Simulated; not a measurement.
ScAlN2, ordered on the wurtzite lattice (P3m1) with 4 atoms a cell: a one-shot G0W0 calculation (G0W0@PBE with 80 empty bands, a screening cutoff of 80 eV and a 9×9×4 mesh). Cell and atoms come from a relaxation with r2SCAN.

```yaml
crystal:
  lattice:
    - [3.3222976093, 0.0, 0.0]
    - [-1.6611488047, 2.8771941286, 0.0]
    - [0.0, 0.0, 5.1666431187]
  atoms:
    - { symbol: Al, position: [0.3333333333, 0.6666666667, -0.0010057902] }
    - { symbol: Sc, position: [0.6666666667, 0.3333333333, 0.4856997081] }
    - { symbol: "N", position: [0.3333333333, 0.6666666667, 0.3620601104] }
    - { symbol: "N", position: [0.6666666667, 0.3333333333, 0.9032459717] }
kpoints:
  mp_grid: { grid: [9, 9, 4] }
hamiltonian:
  xc: pbe
scf:
  occupations: { method: fixed }
gw:
  n_empty_bands: 80
  ecut_chi: 80
  qp_bands: [v2, c2]
  qp_kpoints: band_edges
  screening: { model: contour_deformation }
```

Some lines of the output have been replaced by numbered gaps.
```
Pseudopotential: Al, paw, valence charge 3, recommended cutoff 420 eV (normal)
Pseudopotential: Sc, paw, valence charge 11, recommended cutoff 420 eV (normal)
Pseudopotential: N, paw, valence charge 5, recommended cutoff 420 eV (normal)
Functional definition: PBE
Crystal: 4 atoms, lattice volume = 49.387 Å³
Basis set: ecut = 420 eV, 965 PW (Γ)
Bands: 16, of which v1, the nominal top of the filled ones, is band 12 counted from 1 (11 counted from 0)
Symmetry: 6 space group operations
Space group: P3m1 (ITA 156)
k-points: 43 of 324 (time reversal used)
SCF 1 converged in 7 iterations: F = -3446.984165 eV  dr2 = 3.70e-8
SCF converged after 7 iterations
Free energy (F): -3446.984165 eV
Fermi energy:    7.831127 eV
--- G₀W₀: contour deformation, 6 samples at zero and on the imaginary axis and 1 off it, 324 q-points, 80 empty bands' worth ---
    ik  band        ε_KS         Σx   Σc(E_QP)       V_xc       Z   E_QP_lin       E_QP  E_QP is
     0    11      7.2164   -20.7791     3.3746   -17.0480  0.7589     6.8583     6.8600  root
     0    12      7.5037   -21.0517     3.3697   -17.4883  0.7512     7.3095     7.3101  root
     0    13     11.0890    -8.8680    -3.6599   -13.1270  0.8057    11.6912    11.6880  root
     0    14     12.8705   -10.3550    -6.5372   -18.5437  0.7421    14.5864    14.5219  root
     1    11  [1]
     1    12      7.2221   -20.7360     3.3487   -17.0443  0.7585     6.8776     6.8791  root
     1    13  [2]
     1    14     13.0316   -10.5786    -6.6177   -18.8691  0.7377    14.7746    14.7044  root
     2    11      7.2273   -20.6998     3.3254   -17.0445  0.7581     6.8960     6.8974  root
     2    12      7.2273   -20.6998     3.3254   -17.0445  0.7581     6.8960     6.8974  root
     2    13     12.6828    -9.5617    -3.8624   -14.2358  0.7906    13.5021    13.4945  root
     2    14     13.2011   -10.8199    -6.7132   -19.2295  0.7327    14.9744    14.8975  root
     3    11      7.1392   -20.7658     3.3862   -17.0257  0.7577     6.7837     6.7853  root
     3    12      7.5295   -21.0777     3.3739   -17.5080  0.7515     7.3331     7.3336  root
     3    13     11.7744    -9.3803    -3.6926   -13.7592  0.7980    12.4653    12.4607  root
     3    14     12.6265   -10.0779    -6.1840   -17.8225  0.7512    14.2384    14.1871  root
     4    11      7.1948   -20.7995     3.3612   -17.1150  0.7570     6.8701     6.8715  root
     4    12  [3]
     4    13     12.2402    -9.4195    -3.9720   -14.1987  0.7915    13.0547    13.0473  root
     4    14     12.8731   -10.4772    -6.1706   -18.2193  0.7458    14.5001    14.4446  root
     7    11      7.0324   -20.9208     3.3878   -17.2666  0.7522     6.7650     6.7660  root
     7    12      7.5435   -21.0355     3.3894   -17.4274  0.7521     7.3243     7.3249  root
     7    13     12.0589    -9.6440    -5.5158   -16.5339  0.7670    13.4649    13.4331  root
     7    14     12.7838   -10.2504    -6.3985   -18.2671  0.7462    14.4611    14.4020  root
     8    11  [4]
     8    12  [5]
     8    13  [6]
     8    14     12.9226   -10.4515    -6.4630   -18.5527  0.7426    14.6248    14.5607  root
     9    11      7.1895   -20.9958     3.3836   -17.3640  0.7528     6.9404     6.9412  root
     9    12      7.2337   -20.6276     3.4575   -16.8470  0.7531     6.9091     6.9106  root
     9    13  [7]
     9    14     13.1320   -10.7613    -6.6110   -19.0491  0.7359    14.8816    14.8088  root
    10    11  [8]
    10    12      7.3867   -20.8391     3.4024   -17.1875  0.7521     7.1367     7.1375  root
    10    13     12.0354    -9.2640    -5.1529   -15.6128  0.7728    13.2538    13.2313  root
    10    14     12.9783   -10.5202    -6.5259   -18.6986  0.7404    14.6973    14.6307  root
  […]
```

The points are ik 0 = (0, 0, 0) (Γ), ik 1 = (0, 0, 1/4), ik 2 = (0, 0, -1/2), ik 3 = (0, 0.111, 0), ik 4 = (0, 0.111, 1/4), ik 7 = (0, 0.222, 0), ik 8 = (0, 0.222, 1/4), ik 9 = (0, 0.222, -1/2), ik 10 = (0, 0.222, -1/4), ik 11 = (0, 1/3, 0), ik 12 = (0, 1/3, 1/4), ik 13 = (0, 1/3, -1/2); band 12 is the last filled one.

Question: What stood in the gaps? They hold quasiparticle rows.

Answer:
```
[1]
     1    11      7.2221   -20.7360     3.3487   -17.0443  0.7585     6.8776     6.8791  root
[2]
     1    13     11.7628    -9.3988    -3.7362   -13.8586  0.7982    12.4916    12.4864  root
[3]
     4    12      7.2573   -20.7023     3.4013   -17.0106  0.7529     6.9657     6.9668  root
[4]
     8    11      7.1851   -21.0527     3.3921   -17.4131  0.7527     6.9369     6.9377  root
[5]
     8    12      7.3597   -20.7951     3.3927   -17.1436  0.7522     7.1000     7.1009  root
[6]
     8    13     12.2949    -9.6301    -5.4788   -16.4472  0.7662    13.6639    13.6332  root
[7]
     9    13     12.3709    -9.5508    -5.2166   -15.9911  0.7675    13.6202    13.5946  root
[8]
    10    11      7.0510   -20.8746     3.3872   -17.2210  0.7523     6.7835     6.7845  root
```
The trailing digits, and the zero of the energies, depend on the potentials and thresholds.

It took 55 s on 1 × NVIDIA H100 80GB HBM3 with 2 threads of AMD EPYC 7R13 Processor (Zen 3), with other jobs on the host, load about 2.5 per core; peak host memory 1.5 GiB.

Values at 0 K without nuclear motion; spin polarisation is off, and the phase may be a hypothetical one.
